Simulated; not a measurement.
A run of the program:

Contents of input.yaml:

```yaml
crystal:
  lattice:
    - [0.0, 2.58333, 2.58333]
    - [2.58333, 0.0, 2.58333]
    - [2.58333, 2.58333, 0.0]
  atoms:
    - { symbol: Rh, position: [0.5, 0.5, 0.5] }
    - { symbol: Pt, position: [0.0, 0.0, 0.0] }
hamiltonian:
  xc: pbe
  pseudopotentials: { kind: paw_fr }
magnetization:
  noncollinear: true
  spin_orbit: true
kpoints:
  mp_grid: { grid: [7, 7, 7] }
  band_path:
    path:
      - [[0.0, 0.0, 0.0], [0.5, 0.0, 0.5], [0.5, 0.25, 0.75], [0.375, 0.375, 0.75], [0.0, 0.0, 0.0], [0.5, 0.5, 0.5], [0.625, 0.25, 0.625], [0.5, 0.25, 0.75], [0.5, 0.5, 0.5], [0.375, 0.375, 0.75]]
      - [[0.625, 0.25, 0.625], [0.5, 0.0, 0.5]]
    npoints: 14
scf:
  occupations: { method: fermi_dirac, width: 0.05 }
  n_extra_bands: 6
output:
  forces: true
  stress: true
  eigenvalues: true
  fatbands: false
```

Potentials or basis: built-in PAW.

Launch:

```sh
$ dft run input.yaml --threads 2 --pin off --max-ram 5632MiB --backend cpu --events-out ev --progress --plain --runs-dir out
```

Hardware: 2 threads of Arm Neoverse V2, with other jobs on the host.

**Question.** Estimate the wall time of this run.

**Answer.** It took 12 s on 2 threads of Arm Neoverse V2 (shared host), peak memory 0.48 GiB. Counts: scf iterations 9, plane waves 645, k points 20, bands 41.
